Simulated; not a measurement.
Input and steps of a relaxation of cell and atoms on an ordered 8-atom cell of ZnSnN2 on the zincblende lattice (Pmn2_1) (a plane-wave code, PBE). It starts from a guessed cell.

```yaml
crystal:
  lattice:
    - [3.1089740312, 0.0, 0.0]
    - [0.0, 6.2179480624, 0.0]
    - [0.0, 0.0, 4.39675324]
  atoms:
    - { symbol: Zn, position: [0.0, 0.625, 0.0] }
    - { symbol: "N", position: [0.5, 0.625, 0.75] }
    - { symbol: Zn, position: [0.5, 0.375, 0.5] }
    - { symbol: "N", position: [0.0, 0.375, 0.25] }
    - { symbol: Sn, position: [0.0, 0.125, 0.0] }
    - { symbol: "N", position: [0.5, 0.125, 0.75] }
    - { symbol: Sn, position: [0.5, 0.875, 0.5] }
    - { symbol: "N", position: [0.0, 0.875, 0.25] }
kpoints:
  mp_grid: { grid: [8, 4, 6] }
hamiltonian:
  xc: pbe
scf:
  occupations: { method: fermi_dirac, width: 0.02 }
relax:
  f_tol: 0.005
  cell: {}
output:
  write_density: true
  write_potential: true
  elf: true
  volumetric_format: npy
```

The trajectory has 13 recorded frames, each with fractional positions and then forces in eV/Å along x, y and z. The last, and any step after a large change of cell, is solved on a basis re-selected at its cell; pressure is positive in compression.

Step 1: energy 0.0 meV/atom from step 1, largest force component 3.173 eV/Å, pressure +71.88 GPa; a = 3.109 Å, b = 6.218 Å, c = 4.397 Å, α = 90.00°, β = 90.00°, γ = 90.00°
```
Zn 0.0000 0.6250 0.0000     0.000  -1.433  -0.591
N  0.5000 0.6250 0.7500     0.000  -0.652   0.853
Zn 0.5000 0.3750 0.5000     0.000   1.433  -0.591
N  0.0000 0.3750 0.2500     0.000   0.652   0.853
Sn 0.0000 0.1250 0.0000     0.000   3.173   0.828
N  0.5000 0.1250 0.7500     0.000   1.046  -1.090
Sn 0.5000 0.8750 0.5000     0.000  -3.173   0.828
N  0.0000 0.8750 0.2500     0.000  -1.046  -1.090
```

Step 2: energy -499.4 meV/atom from step 1, largest force component 1.034 eV/Å, pressure +25.08 GPa; a = 3.262 Å, b = 6.467 Å, c = 4.609 Å, α = 90.00°, β = 90.00°, γ = 90.00°
```
Zn 0.0000 0.6193 0.9977     0.000  -0.645  -0.444
N  0.5000 0.6197 0.7590     0.000  -0.030   0.236
Zn 0.5000 0.3807 0.4977     0.000   0.645  -0.444
N  0.0000 0.3803 0.2590     0.000   0.030   0.236
Sn 0.0000 0.1373 0.0013     0.000   1.034   0.445
N  0.5000 0.1274 0.7420     0.000  -0.267  -0.237
Sn 0.5000 0.8627 0.5013     0.000  -1.034   0.445
N  0.0000 0.8726 0.2420     0.000   0.267  -0.237
```

Step 3: energy -606.9 meV/atom from step 1, largest force component 0.329 eV/Å, pressure +6.67 GPa; a = 3.353 Å, b = 6.703 Å, c = 4.700 Å, α = 90.00°, β = 90.00°, γ = 90.00°
```
Zn 0.0000 0.6179 0.9964     0.000  -0.329  -0.231
N  0.5000 0.6167 0.7612     0.000   0.037  -0.020
Zn 0.5000 0.3821 0.4964     0.000   0.329  -0.231
N  0.0000 0.3833 0.2612     0.000  -0.037  -0.020
Sn 0.0000 0.1445 0.0039     0.000   0.184   0.076
N  0.5000 0.1239 0.7384     0.000  -0.179   0.176
Sn 0.5000 0.8555 0.5039     0.000  -0.184   0.076
N  0.0000 0.8761 0.2384     0.000   0.179   0.176
```

Step 4: energy -618.4 meV/atom from step 1, largest force component 0.227 eV/Å, pressure +0.99 GPa; a = 3.408 Å, b = 6.766 Å, c = 4.741 Å, α = 90.00°, β = 90.00°, γ = 90.00°
```
Zn 0.0000 0.6164 0.9917     0.000  -0.227  -0.136
N  0.5000 0.6163 0.7595     0.000   0.044   0.013
Zn 0.5000 0.3836 0.4917     0.000   0.227  -0.136
N  0.0000 0.3837 0.2595     0.000  -0.044   0.013
Sn 0.0000 0.1442 0.0063     0.000   0.027  -0.014
N  0.5000 0.1241 0.7425     0.000  -0.161   0.137
Sn 0.5000 0.8558 0.5063     0.000  -0.027  -0.014
N  0.0000 0.8759 0.2425     0.000   0.161   0.137
```

Step 5: energy -618.9 meV/atom from step 1, largest force component 0.263 eV/Å, pressure +1.32 GPa; a = 3.404 Å, b = 6.775 Å, c = 4.740 Å, α = 90.00°, β = 90.00°, γ = 90.00°
```
Zn 0.0000 0.6075 0.9864     0.000   0.192   0.042
N  0.5000 0.6168 0.7617     0.000   0.009  -0.037
Zn 0.5000 0.3925 0.4864     0.000  -0.192   0.042
N  0.0000 0.3832 0.2617     0.000  -0.009  -0.037
Sn 0.0000 0.1447 0.0080     0.000  -0.263  -0.108
N  0.5000 0.1243 0.7440     0.000  -0.058   0.103
Sn 0.5000 0.8553 0.5080     0.000   0.263  -0.108
N  0.0000 0.8757 0.2440     0.000   0.058   0.103
```

Step 6: energy -620.3 meV/atom from step 1, largest force component 0.056 eV/Å, pressure +0.05 GPa; a = 3.405 Å, b = 6.809 Å, c = 4.757 Å, α = 90.00°, β = 90.00°, γ = 90.00°
```
Zn 0.0000 0.6106 0.9872     0.000   0.000  -0.005
N  0.5000 0.6175 0.7583     0.000  -0.005   0.011
Zn 0.5000 0.3894 0.4872     0.000   0.000  -0.005
N  0.0000 0.3825 0.2583     0.000   0.005   0.011
Sn 0.0000 0.1428 0.0087     0.000  -0.044  -0.041
N  0.5000 0.1236 0.7459     0.000  -0.056   0.035
Sn 0.5000 0.8572 0.5087     0.000   0.044  -0.041
N  0.0000 0.8764 0.2459     0.000   0.056   0.035
```

Step 7: energy -620.4 meV/atom from step 1, largest force component 0.028 eV/Å, pressure -0.01 GPa; a = 3.408 Å, b = 6.804 Å, c = 4.760 Å, α = 90.00°, β = 90.00°, γ = 90.00°
```
Zn 0.0000 0.6107 0.9868     0.000  -0.001   0.002
N  0.5000 0.6176 0.7585     0.000   0.019  -0.021
Zn 0.5000 0.3893 0.4868     0.000   0.001   0.002
N  0.0000 0.3824 0.2585     0.000  -0.019  -0.021
Sn 0.0000 0.1424 0.0078     0.000   0.028   0.027
N  0.5000 0.1226 0.7469     0.000  -0.002  -0.008
Sn 0.5000 0.8575 0.5078     0.000  -0.028   0.027
N  0.0000 0.8774 0.2469     0.000   0.002  -0.008
```

Step 8: energy -620.4 meV/atom from step 1, largest force component 0.008 eV/Å, pressure +0.01 GPa; a = 3.407 Å, b = 6.807 Å, c = 4.758 Å, α = 90.00°, β = 90.00°, γ = 90.00°
```
Zn 0.0000 0.6108 0.9868     0.000  -0.001   0.002
N  0.5000 0.6176 0.7582     0.000  -0.004   0.003
Zn 0.5000 0.3892 0.4868     0.000   0.001   0.002
N  0.0000 0.3824 0.2582     0.000   0.004   0.003
Sn 0.0000 0.1427 0.0081     0.000  -0.008  -0.006
N  0.5000 0.1225 0.7469     0.000   0.006   0.001
Sn 0.5000 0.8573 0.5081     0.000   0.008  -0.006
N  0.0000 0.8775 0.2469     0.000  -0.006   0.001
```

Step 9: energy -620.4 meV/atom from step 1, largest force component 0.005 eV/Å, pressure -0.01 GPa; a = 3.407 Å, b = 6.806 Å, c = 4.759 Å, α = 90.00°, β = 90.00°, γ = 90.00°
```
Zn 0.0000 0.6107 0.9869     0.000   0.000  -0.003
N  0.5000 0.6176 0.7582     0.000   0.001   0.001
Zn 0.5000 0.3893 0.4869     0.000   0.000  -0.003
N  0.0000 0.3824 0.2582     0.000  -0.001   0.001
Sn 0.0000 0.1426 0.0080     0.000   0.000   0.005
N  0.5000 0.1226 0.7468     0.000  -0.003  -0.003
Sn 0.5000 0.8574 0.5080     0.000   0.000   0.005
N  0.0000 0.8774 0.2468     0.000   0.003  -0.003
```

Step 10: energy -652.3 meV/atom from step 1, largest force component 0.026 eV/Å, pressure +2.35 GPa; a = 3.407 Å, b = 6.806 Å, c = 4.759 Å, α = 90.00°, β = 90.00°, γ = 90.00°
```
Zn 0.0000 0.6107 0.9869     0.000   0.020   0.013
N  0.5000 0.6176 0.7582     0.000   0.026  -0.013
Zn 0.5000 0.3893 0.4869     0.000  -0.020   0.013
N  0.0000 0.3824 0.2582     0.000  -0.026  -0.013
Sn 0.0000 0.1426 0.0080     0.000   0.008   0.006
N  0.5000 0.1226 0.7468     0.000   0.008  -0.006
Sn 0.5000 0.8574 0.5080     0.000  -0.008   0.006
N  0.0000 0.8774 0.2468     0.000  -0.008  -0.006
```

Step 11: energy -653.4 meV/atom from step 1, largest force component 0.011 eV/Å, pressure +0.19 GPa; a = 3.427 Å, b = 6.851 Å, c = 4.780 Å, α = 90.00°, β = 90.00°, γ = 90.00°
```
Zn 0.0000 0.6104 0.9863     0.000  -0.005   0.002
N  0.5000 0.6184 0.7570     0.000  -0.008  -0.002
Zn 0.5000 0.3896 0.4863     0.000   0.005   0.002
N  0.0000 0.3816 0.2570     0.000   0.008  -0.002
Sn 0.0000 0.1419 0.0088     0.000   0.001  -0.011
N  0.5000 0.1224 0.7480     0.000   0.003   0.011
Sn 0.5000 0.8581 0.5088     0.000  -0.001  -0.011
N  0.0000 0.8776 0.2480     0.000  -0.003   0.011
```

Step 12: energy -653.3 meV/atom from step 1, largest force component 0.002 eV/Å, pressure -0.02 GPa; a = 3.428 Å, b = 6.861 Å, c = 4.780 Å, α = 90.00°, β = 90.00°, γ = 90.00°
```
Zn 0.0000 0.6102 0.9862     0.000  -0.001  -0.001
N  0.5000 0.6184 0.7568     0.000  -0.001  -0.001
Zn 0.5000 0.3898 0.4862     0.000   0.001  -0.001
N  0.0000 0.3816 0.2568     0.000   0.001  -0.001
Sn 0.0000 0.1419 0.0089     0.000  -0.002   0.002
N  0.5000 0.1223 0.7482     0.000   0.000   0.001
Sn 0.5000 0.8581 0.5089     0.000   0.002   0.002
N  0.0000 0.8777 0.2482     0.000   0.000   0.001
```

Step 13: energy -654.1 meV/atom from step 1, largest force component 0.002 eV/Å, pressure -0.01 GPa; a = 3.428 Å, b = 6.861 Å, c = 4.780 Å, α = 90.00°, β = 90.00°, γ = 90.00°
```
Zn 0.0000 0.6102 0.9862     0.000   0.000  -0.001
N  0.5000 0.6184 0.7568     0.000  -0.001  -0.001
Zn 0.5000 0.3898 0.4862     0.000   0.000  -0.001
N  0.0000 0.3816 0.2568     0.000   0.001  -0.001
Sn 0.0000 0.1419 0.0089     0.000  -0.002   0.002
N  0.5000 0.1223 0.7482     0.000   0.000   0.000
Sn 0.5000 0.8581 0.5089     0.000   0.002   0.002
N  0.0000 0.8777 0.2482     0.000   0.000   0.000
```

The walk took 11 steps and changed the volume by +32.3 %. The last SCF, on a fresh basis, lies 654 meV an atom below the first. At the end: the symmetry is Pmn2_1 (No. 31, orthorhombic); conventional cell a = 3.428 Å, b = 6.861 Å, c = 4.780 Å, 14.05 Å³ an atom. Around Zn lie 4 N at 2.03–2.22 Å; around N lie 1 Sn at 2.03 Å and 3 Zn at 2.03–2.04 Å; around Sn lie 4 N at 2.03–2.14 Å; around N lie 3 Sn at 2.12–2.14 Å and 1 Zn at 2.22 Å.

Run as `dft run input.yaml --threads 2 --pin off --max-ram 20275MiB --backend cpu --events-out ev --progress --plain --runs-dir out`. Wall time 120 s on 2 threads of AMD EPYC 7R13 Processor (Zen 3), with other jobs on the host, load about 2.5 per core; peak host memory 0.77 GiB.

The calculation is spin-unpolarised, and the structure need not be a phase that has been made.
